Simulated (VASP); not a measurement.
YN (strained wurtzite): one PBE single-point calculation in two programs

```xyz
4
Lattice="4.0188 0.0000 0.0000 -2.0094 3.4804 0.0000 0.0000 0.0000 5.0024" Properties=species:S:1:pos:R:3 pbc="T T T"
Y     0.0000    2.3203   -0.3022
Y     2.0094    1.1601    2.1990
N     0.0000    2.3203    2.1781
N     2.0094    1.1601    4.6793
```

Datasets and cutoffs are each program's own. VASP's cell holds 32 valence electrons and the unnamed code's 32. The unnamed code's stress includes a Pulay correction; VASP's doesn't.

Cutoffs: 520 eV in VASP, 420 eV in the unnamed code. k meshes: 12×12×6 and 12×12×6.

|  | VASP | unnamed code |
| --- | --- | --- |
| gap between bands v and c | 0.79 eV | 0.79 eV |
| least direct gap | 1.00 eV | 1.00 eV |
| pressure | -1.8 GPa | -1.7 GPa |
| largest force | 0.01 eV/Å | 0.01 eV/Å |

Band v is the last that the valence electrons fill when counted band by band, and c is the next. Levels in eV from the top of v, the unnamed code:

```
point    v−1      v     c   c+1
    Γ  -1.35   0.00  1.95  3.12
    M  -0.96  -0.56  2.09  2.72
    K  -1.23  -0.21  0.79  1.69
    A  -2.24  -2.24  3.49  3.49
    L  -1.05  -1.05  3.31  3.31
    H  -1.27  -1.27  2.36  2.36
```

VASP:

| point | v−1 | v | c | c+1 |
| --- | --- | --- | --- | --- |
| Γ | -1.35 | 0.00 | 1.94 | 3.12 |
| M | -0.96 | -0.56 | 2.09 | 2.72 |
| K | -1.23 | -0.21 | 0.79 | 1.68 |
| A | -2.24 | -2.24 | 3.48 | 3.48 |
| L | -1.05 | -1.05 | 3.30 | 3.30 |
| H | -1.27 | -1.27 | 2.35 | 2.35 |

Forces (eV/Å), VASP:

```
atom     Fx     Fy      Fz
   Y  0.000  0.000   0.010
   Y  0.000  0.000   0.010
   N  0.000  0.000  -0.010
   N  0.000  0.000  -0.010
```

unnamed code:

```json
{"atom": "Y", "Fx": "0.000", "Fy": "0.000", "Fz": "0.010"}
{"atom": "Y", "Fx": "0.000", "Fy": "0.000", "Fz": "0.010"}
{"atom": "N", "Fx": "0.000", "Fy": "0.000", "Fz": "-0.010"}
{"atom": "N", "Fx": "0.000", "Fy": "0.000", "Fz": "-0.010"}
```

The PBE single point behind this (4 atoms in its input) took 2.5 min of wall time on one MPI rank of Intel Xeon Platinum 8488C. The command was `mpirun -np 1 vasp_std`. The host was shared with other jobs.
